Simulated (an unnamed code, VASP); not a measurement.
# BP in VASP and in the unnamed code

File INCAR:

```
PREC = Accurate
ENCUT = 520
EDIFF = 1E-7
ISMEAR = 0
SIGMA = 0.1
LREAL = F
LASPH = T
NELM = 80
ALGO = Fast
ISIF = 2
LWAVE = F
LCHARG = F
LDIPOL = T
IDIPOL = 3
DIPOL = 0.5 0.5 0.500
GGA = PE
IVDW = 12
NBANDS = 11
```

The input KPOINTS:

```
Automatic mesh
0
Gamma
  6 6 1
```

File POSCAR:

```
BP
1.0
    3.2413774850      0.0000000000      0.0000000000
   -1.6206887425      2.8071152452      0.0000000000
    0.0000000000      0.0000000000     28.0000000000
B P
1 1
Direct
    0.3333333333      0.6666666667      0.5068214286
    0.6666666667      0.3333333333      0.4931785714
```

Input for the unnamed code:

```yaml
crystal:
  lattice:
    - [3.241377485, 0.0, 0.0]
    - [-1.6206887425, 2.8071152452, 0.0]
    - [0.0, 0.0, 28.0]
  atoms:
    - { symbol: B, position: [0.3333333333, 0.6666666667, 0.5068214286] }
    - { symbol: P, position: [0.6666666667, 0.3333333333, 0.4931785714] }
  periodic: [true, true, false]
basis:
  ecutwfc: 420
kpoints:
  mp_grid: { grid: [6, 6, 1] }
hamiltonian:
  xc: pbe
  dispersion: d3bj
scf:
  occupations: { method: gaussian, width: 0.1 }
output:
  forces: true
  stress: true
  eigenvalues: true
```

The cell was built by a generator and needn't be a form met in nature.

Alike in both runs: task single point; functional PBE; dispersion D3(BJ); k mesh 6 × 6 × 1; occupations gaussian, width 0.1 eV; no spin polarisation.

```csv
,VASP,unnamed code
version,VASP 6.6.1,unnamed code
potentials or method,"VASP PAW PBE potentials, release 64 (B, P)","scalar-relativistic, plane waves, PAW"
plane-wave cutoff (eV),520,420
valence electrons in the cell,8,8
```

The unnamed code gave:

- gap on the k mesh at the Fermi level (eV): 1.14
- least direct gap on the mesh (eV): 1.14
- rms of the force components (eV/Å): 0.761

Question: What did VASP give for the same quantities?

Answer: gap on the k mesh at the Fermi level (eV): 1.16; least direct gap on the mesh (eV): 1.16; rms of the force components (eV/Å): 0.762.

Atom by atom the forces differ by 0.001 eV/Å (rms over components). The functional is the same, so the differences come from potentials, cutoffs and numerics.
